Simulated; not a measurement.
# CdI2-type AuSb2

Method: PBE, scalar-relativistic; no spin polarisation; PAW, 420 eV, 10×10×8 k-mesh, Gaussian smearing of 0.05 eV; PAW files: the program's generated set soft_2.

```yaml
crystal:
  lattice:
    - [4.18838, 0.00000, 0.00000]
    - [-2.09419, 3.62725, 0.00000]
    - [0.00000, 0.00000, 5.05227]
  atoms:
    - { symbol: Au, position: [0.00000, 0.00000, 0.00000] }
    - { symbol: Sb, position: [0.33333, 0.66667, 0.28731] }
    - { symbol: Sb, position: [0.66667, 0.33333, 0.71269] }
```

The start was a prototype's sites filled with these elements. The Crystallography Open Database lists the compound in space groups Pa-3, Fm-3m, so this is a trial structure.

**Question.** Which orbitals carry the states at the Fermi level, and how many states are there?

**Answer.** Within 0.1 eV of it: Sb 5p 84 % (shares among the projected shells). The density of states at the Fermi level is about 1.6 states/eV per cell, averaged over 0.3 eV.

Density of states (tetrahedra, averaged over 0.3 eV; states/eV per cell of 3 atoms; energy in eV from the Fermi level; projections on Löwdin-orthogonalised atomic orbitals, summed over sites):

```tsv
E	total	Sb 5p	Au 5d	Au 6s	Sb 5s
-7.60	0.0	0.0	0.0	0.0	0.0
-7.30	0.0	0.0	0.0	0.0	0.0
-7.00	0.0	0.0	0.0	0.0	0.0
-6.70	0.0	0.0	0.0	0.0	0.0
-6.40	0.0	0.0	0.0	0.0	0.0
-6.10	0.4	0.2	0.1	0.1	0.0
-5.80	2.4	1.0	1.1	0.3	0.1
-5.50	6.5	1.7	4.5	0.2	0.1
-5.20	5.2	1.1	3.9	0.1	0.1
-4.90	4.9	0.9	3.8	0.1	0.1
-4.60	9.1	0.5	8.3	0.1	0.2
-4.30	5.8	0.4	4.8	0.2	0.3
-4.00	2.0	0.5	1.0	0.3	0.1
-3.70	1.6	0.6	0.7	0.2	0.2
-3.40	1.4	0.6	0.4	0.2	0.2
-3.10	1.4	0.7	0.4	0.1	0.2
-2.80	1.3	0.8	0.3	0.1	0.1
-2.50	1.4	1.0	0.2	0.1	0.1
-2.20	1.6	1.2	0.2	0.0	0.1
-1.90	1.7	1.3	0.2	0.0	0.1
-1.60	1.7	1.4	0.2	0.0	0.1
-1.30	1.8	1.4	0.2	0.0	0.1
-1.00	1.7	1.4	0.1	0.0	0.1
-0.70	1.6	1.3	0.1	0.0	0.1
-0.40	1.7	1.4	0.1	0.0	0.1
-0.10	1.7	1.4	0.1	0.0	0.1
0.20	1.5	1.1	0.1	0.0	0.1
0.50	1.1	0.8	0.1	0.0	0.1
0.80	1.3	1.0	0.1	0.1	0.1
1.10	1.9	1.4	0.1	0.1	0.1
1.40	1.2	0.9	0.1	0.0	0.1
1.70	1.3	1.0	0.1	0.1	0.1
2.00	1.5	1.1	0.1	0.1	0.1
2.30	1.4	1.1	0.1	0.1	0.1
2.60	1.4	1.1	0.1	0.1	0.0
2.90	1.3	1.0	0.1	0.1	0.0
3.20	1.2	0.9	0.1	0.1	0.0
3.50	1.2	0.9	0.1	0.1	0.0
3.80	1.0	0.6	0.0	0.2	0.0
4.10	1.1	0.5	0.0	0.3	0.0
4.40	1.6	0.6	0.0	0.3	0.0
4.70	1.5	0.6	0.0	0.3	0.0
5.00	1.8	0.5	0.0	0.3	0.0
5.30	2.1	0.4	0.0	0.2	0.0
5.60	1.8	0.3	0.0	0.2	0.0
5.90	1.8	0.2	0.0	0.1	0.0
```

The calculation's cell holds 49 valence electrons, an odd number. Without magnetic order each band takes two, so one stays part-filled and the crystal must be a metal.

Scalar-relativistic only: spin–orbit splittings of the heavy atoms' levels are missing. Spin polarisation wasn't tried.

Cost: the PBE single point behind this (3 atoms in its input) needed 33 s of wall time on 2 threads of Arm Neoverse V2, with a peak memory of 0.68 GiB. The command was `dft run input.yaml --threads 2 --pin off --max-ram 2662MiB --backend cpu --events-out ev --progress --plain --runs-dir out`. The host was shared with other jobs. The program was a development build.
